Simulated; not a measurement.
GeSi in the zincblende structure (r2SCAN geometry), in the program:

```
Ge Si
1.0
     0.00000    2.77233    2.77233
     2.77233    0.00000    2.77233
     2.77233    2.77233    0.00000
Ge Si
1 1
Direct
  0.00000 0.00000 0.00000
  0.25000 0.25000 0.25000
```

G0W0@PBE with 233 empty bands, a screening cutoff of 180 eV and a 6×6×6 mesh (PAW, contour deformation) gives 1.068 eV over the mesh points, from a PBE gap of 0.612 eV; it sums over 242 bands with 259 plane waves in the screening and a wave cutoff of 420 eV. G0W0 values are finite-basis, finite-mesh values. The cell comes from a prototype generator: it can be a known phase or a hypothetical one. Spin polarisation is off.

(1) Estimate the gap with potentials of the kind norm-conserving.

(2) Estimate the gap with frequency model Godby-Needs pole.

(3) Estimate the gap with starting point HSE06.

(4) Estimate the gap with starting point PBE0.

Answers

(1) 1.069 eV (+0.001 eV), from a Kohn-Sham gap of 0.610 eV.

(2) 1.045 eV (-0.023 eV), from a Kohn-Sham gap of 0.612 eV.

(3) 1.314 eV (+0.246 eV), from a Kohn-Sham gap of 1.168 eV.

(4) 1.462 eV (+0.394 eV), from a Kohn-Sham gap of 1.808 eV.

The runs are scalar-relativistic, without spin-orbit coupling.

Cost: 5 timed runs behind this (inputs of 2 atoms) took 55 s to 2.4 min of wall time each (median 98 s), on one NVIDIA H100 GPU, with 2 threads of AMD EPYC 7R13 (Zen 3). The hosts were shared with other jobs. The program was a development build.
